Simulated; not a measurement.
**Two states of Ba₂MnMoO₆**

```
Ba Mn Mo O
1.0
     0.23922    3.96408    3.99883
     4.09010    0.03986    4.19818
     4.05696    4.13030    0.07300
Ba Mn Mo O
2 1 1 6
Direct
  0.25701 0.24327 0.24942
  0.74835 0.74475 0.75015
  0.99334 0.01143 0.99967
  0.49941 0.50124 0.49274
  0.72656 0.27324 0.26729
  0.27509 0.72744 0.26842
  0.27151 0.72674 0.72748
  0.72210 0.27330 0.73202
  0.28298 0.26499 0.72330
  0.71990 0.72229 0.28575
```

Method: PBE; PAW, plane waves to 420 eV, 4×4×4 (shifted by 0.5, 0, 0.5 steps) mesh, fermi-dirac occupations (width 0.1 eV), atoms fixed. The cell carries a charge of +2 e on a uniform background.

State A: no moments (no spin polarisation). State B: Mn3 up (collinear spin).

Problem. Which state is lower, and how do they differ?

Solution. State B is lower by 145.6 meV an atom at zero smearing; in free energy at this smearing B lies -140.2 meV an atom from A.

```tsv
state	free energy (meV/atom)	largest moment in a small sphere (μB)	net moment (μB/cell)	gap on mesh (eV)	pressure (GPa)	largest force (eV/Å)
A	140.2	0.00	0.00	metal	n/a	6.75
B	0.0	3.22	3.18	metal	n/a	6.15
```

Origin: a cell with a point defect, so it need not be a known compound. Caveats: semilocal functionals often miss the gap of such magnets; the k mesh is coarse if the cell is a metal; atoms or cell far from equilibrium; charged cell with a uniform background; odd electron count without spin polarisation, so a magnetic state may lie lower; correlation that this level lacks may open a gap in such a compound.

Cost: of two timed runs behind this (inputs of 10 atoms), the shorter took 40 s of wall time and the longer 52 s, on 2 threads (processor not recorded). The program was a development build.
